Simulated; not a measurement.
**Calculated Sn-119 Mössbauer parameters for Cu₆Sn₅**

Cell: an entry of the Crystallography Open Database (COD) whose atoms were relaxed with PBE, the cell held.

Space group C2/c (No. 15); a = 11.0360, b = 7.2880, c = 9.8410 Å, β = 98.81°.

| site | Wyckoff | site symmetry | x | y | z |
| --- | --- | --- | --- | --- | --- |
| Cu1 | 8f | 1 | 0.6015 | 0.9718 | 0.2038 |
| Cu5 | 8f | 1 | 0.8067 | 0.0049 | 0.6101 |
| Cu9 | 4a | -1 | 0.0000 | 0.0000 | 0.0000 |
| Cu11 | 4e | 2 | 0.5000 | 0.6595 | 0.2500 |
| Sn13 | 8f | 1 | 0.3916 | 0.1623 | 0.5282 |
| Sn17 | 8f | 1 | 0.7862 | 0.1547 | 0.3577 |
| Sn21 | 4e | 2 | 0.5000 | 0.2983 | 0.2500 |

One atom of each set is listed; the run and its k-mesh use a cell of 22 atoms with edges of 6.61, 6.61, 9.84 Å.

Level of theory: DFT, r2SCAN, plane waves and PAW, scalar-relativistic, 500 eV cutoff, Γ-centred 6×6×4 k-points, Fermi–Dirac smearing 0.05 eV.

Isomer shifts (against SnO₂) follow from the electron density at the nucleus, δ = α(ρ − ρ₀), with α = 0.093 mm s⁻¹ a₀³ and ρ₀ = 183072.84 a₀⁻³ from a line fitted to 8 measured compounds at this level of theory (rms miss 0.14 mm/s). ΔE_Q = ½eQV_zz(1 + η²/3)^½ with Q = -0.132 b for the 23.9 keV state.

Question: Give the isomer shift and quadrupole splitting of each Sn site.

Answer: 

```csv
site,atoms,first shell,ρ − ρ₀ (a₀⁻³),δ (mm/s),ΔE_Q (mm/s),η
Sn13,4,7 Cu at 2.66–2.84 Å,22.4,2.08,0.98,0.29
Sn17,4,7 Cu at 2.69–2.79 Å,22.2,2.06,-0.24,0.58
Sn21,2,7 Cu at 2.63–2.87 Å,22.5,2.09,1.06,0.40
```

The shifts of Sn13, Sn17, Sn21 are in the range of covalently or intermetallically bonded tin.

With no gap above 0.1 eV, as in a metal, the gradients can converge slowly in k. Without spin–orbit coupling (the program notes it for Sn) the gradients can shift by some per cent, and by up to a factor of two, as the program warns. With these PAW files V_zz is typically within 2 to 3 % of all-electron values, but misses above 10 % occur on Sn.

The run took 4.2 min of wall time (17 min of CPU time) and 5.3 GiB at its peak, on 4 threads of Arm Neoverse V1 (aarch64; 8 cores open to the job, memory cap 8.0 GiB, no GPU), a shared host with a load of 0.3 a core.
